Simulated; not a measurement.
CsH (zincblende), relaxed with r2SCAN: 5 runs, each a calculation of independent-particle optics. The symmetry is F-43m (No. 216, cubic); a = 6.990 Å in the conventional setting, 42.70 Å³ an atom. Cs is surrounded by 4 H at 3.03 Å; H is surrounded by 4 Cs at 3.03 Å. No spin polarisation. The prototype was imposed, so other structures may be more stable.

```yaml
crystal:
  lattice:
    - [0.00000, 3.49517, 3.49517]
    - [3.49517, 0.00000, 3.49517]
    - [3.49517, 3.49517, 0.00000]
  atoms:
    - { symbol: Cs, position: [0.00000, 0.00000, 0.00000] }
    - { symbol: H, position: [0.25000, 0.25000, 0.25000] }
```

On meshes this coarse, single peaks can be features of the mesh. No local fields, no excitons; the zone sum runs over the cells of the mesh, and ε∞ includes the bands left out of the spectrum. Up to four peaks are listed, those above 15 % of the tallest and inside the complete range; the four can differ from row to row. Rows marked drawn have settings drawn at random (some not listed).

```json
{"functional": "PBE", "k mesh": "6×6×6", "broadening (eV)": "0.1", "scissors (eV)": "0.00", "range (eV)": "0–16", "settings": "chosen", "direct gap on the mesh before scissors (eV)": "2.91", "ε∞ xx": "2.74", "ε∞ yy": "2.74", "ε∞ zz": "2.74", "complete up to (eV)": "16.0", "tallest peaks of mean ε₂ (eV)": "3.75 6.80 12.20 13.05"}
{"functional": "r2SCAN", "k mesh": "6×6×6", "broadening (eV)": "0.1", "scissors (eV)": "0.00", "range (eV)": "0–16", "settings": "chosen", "direct gap on the mesh before scissors (eV)": "3.18", "ε∞ xx": "2.54", "ε∞ yy": "2.54", "ε∞ zz": "2.54", "complete up to (eV)": "16.0", "tallest peaks of mean ε₂ (eV)": "4.05 7.40 12.80 13.80"}
{"functional": "PBE", "k mesh": "6×6×6", "broadening (eV)": "0.1", "scissors (eV)": "0.90 (to HSE06)", "range (eV)": "0–16", "settings": "chosen", "direct gap on the mesh before scissors (eV)": "2.91", "ε∞ xx": "2.51", "ε∞ yy": "2.51", "ε∞ zz": "2.51", "complete up to (eV)": "16.0", "tallest peaks of mean ε₂ (eV)": "4.65 7.70 13.10 13.95"}
{"functional": "PBE", "k mesh": "4×4×4", "broadening (eV)": "0.03", "scissors (eV)": "2.50", "range (eV)": "0–15", "settings": "drawn", "direct gap on the mesh before scissors (eV)": "2.91", "ε∞ xx": "2.25", "ε∞ yy": "2.25", "ε∞ zz": "2.25", "complete up to (eV)": "15.0", "tallest peaks of mean ε₂ (eV)": "6.20 9.40 13.80 14.80"}
{"functional": "PBEsol", "k mesh": "4×4×4", "broadening (eV)": "0.05", "scissors (eV)": "1.50", "range (eV)": "0.5–10", "settings": "drawn", "direct gap on the mesh before scissors (eV)": "2.81", "ε∞ xx": "2.44", "ε∞ yy": "2.44", "ε∞ zz": "2.44", "complete up to (eV)": "10.0", "tallest peaks of mean ε₂ (eV)": "5.20 5.60 8.20 9.60"}
```

Spin-orbit coupling is left out.

Run times: 5 timed runs behind this (inputs of 2 atoms) took 3.1 to 11 s of wall time each (median 5.1 s), on 4 threads of Arm Neoverse V1. Launch command: `dft run input.yaml --threads 4 --pin off --max-ram 3686MiB --backend cpu --events-out ev --progress --plain --runs-dir out`. The hosts were shared, so the times are rough. The program was a development build.
